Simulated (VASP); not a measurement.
**CdO in VASP 6.6.1, single-point calculation**

INCAR

```
NSW = 0
ISMEAR = 0
SIGMA = 0.2
METAGGA = R2SCAN
PREC = Accurate
ISIF = 2
NELM = 60
EDIFF = 1E-7
LASPH = .TRUE.
IBRION = -1
ENCUT = 520
ALGO = Normal
LCHARG = .FALSE.
LWAVE = .FALSE.
LREAL = .FALSE.
NBANDS = 16
```

KPOINTS

```
KPOINTS created by Atomic Simulation Environment
0
Gamma
8 8 8
0 0 0
```

POSCAR

```
Cd O
 1.0000000000000000
    -0.0000000000000000    2.5357177757246845    2.5357177757246845
     2.5357177757246845    0.0000000000000000    2.5357177757246845
     2.5357177757246845    2.5357177757246845    0.0000000000000000
 Cd  O
   1   1
Cartesian
  0.0000000000000000  0.0000000000000000 -0.0000000000000000
  1.2678588878623422  1.2678588878623422  1.2678588878623422
```

The recommended PBE PAW datasets give the neutral cell 18 valence electrons.

Command

```
mpirun -np 1 vasp_std
```

Predict the outcome of this run.

It converged. Results: gap between bands v and c on the k mesh 0.04 eV; least direct gap on the k mesh 0.04 eV; pressure 1.5 GPa. Band v is the last that the valence electrons fill when counted band by band, and c is the next.

OSZICAR

```
N       E                     dE             d eps       ncg     rms          rms(c)
DAV:   1     0.896744903901E+02    0.89674E+02   -0.10326E+04  1008   0.114E+03
DAV:   2    -0.320075079430E+02   -0.12168E+03   -0.11185E+03  1056   0.283E+02
DAV:   3    -0.358492619254E+02   -0.38418E+01   -0.38326E+01  1088   0.562E+01
DAV:   4    -0.358603737300E+02   -0.11112E-01   -0.11112E-01  1192   0.300E+00
DAV:   5    -0.358604182348E+02   -0.44505E-04   -0.44505E-04  1120   0.171E-01    0.103E+01
DAV:   6    -0.282904376951E+02    0.75700E+01   -0.52113E+00  1360   0.483E+01    0.107E+01
DAV:   7    -0.283621725620E+02   -0.71735E-01   -0.65859E-01   952   0.895E+00    0.530E+00
DAV:   8    -0.283712448884E+02   -0.90723E-02   -0.92190E-02  1016   0.447E+00    0.954E-01
DAV:   9    -0.283701309627E+02    0.11139E-02   -0.25810E-02  1080   0.168E+00    0.257E-01
DAV:  10    -0.283700323702E+02    0.98593E-04   -0.19110E-03   952   0.418E-01    0.164E-01
DAV:  11    -0.283701347064E+02   -0.10234E-03   -0.23622E-03  1064   0.481E-01    0.128E-01
DAV:  12    -0.283700321542E+02    0.10255E-03   -0.12241E-04  1040   0.118E-01    0.643E-02
DAV:  13    -0.283699923128E+02    0.39841E-04   -0.86233E-05  1040   0.810E-02    0.193E-02
DAV:  14    -0.283699884508E+02    0.38619E-05   -0.11955E-05  1064   0.325E-02    0.510E-03
DAV:  15    -0.283699886393E+02   -0.18841E-06   -0.35773E-07  1096   0.649E-03    0.363E-03
DAV:  16    -0.283699884903E+02    0.14893E-06   -0.20135E-07   880   0.412E-03    0.126E-03
DAV:  17    -0.283699884823E+02    0.80029E-08   -0.33682E-08   488   0.155E-03
   1 F= -.28369988E+02 E0= -.28369413E+02  d E =-.115156E-02
```

Standard output (part)

```
POSCAR found type information on POSCAR CdO
 POSCAR found :  2 types and       2 ions
 LDA part: xc-table for (None), standard interpolation
 POSCAR, INCAR and KPOINTS ok, starting setup
 WAVECAR not read
 entering main loop
```

On sound settings r²SCAN gives a gap of 0.04 eV on its mesh and a pressure of 1.5 GPa for the intended cell.

Run time: the VASP run behind this (2 atoms in its input) took 53 s of wall time on one MPI rank of Intel Xeon Platinum 8488C. The host was shared with other jobs, which can slow a run.
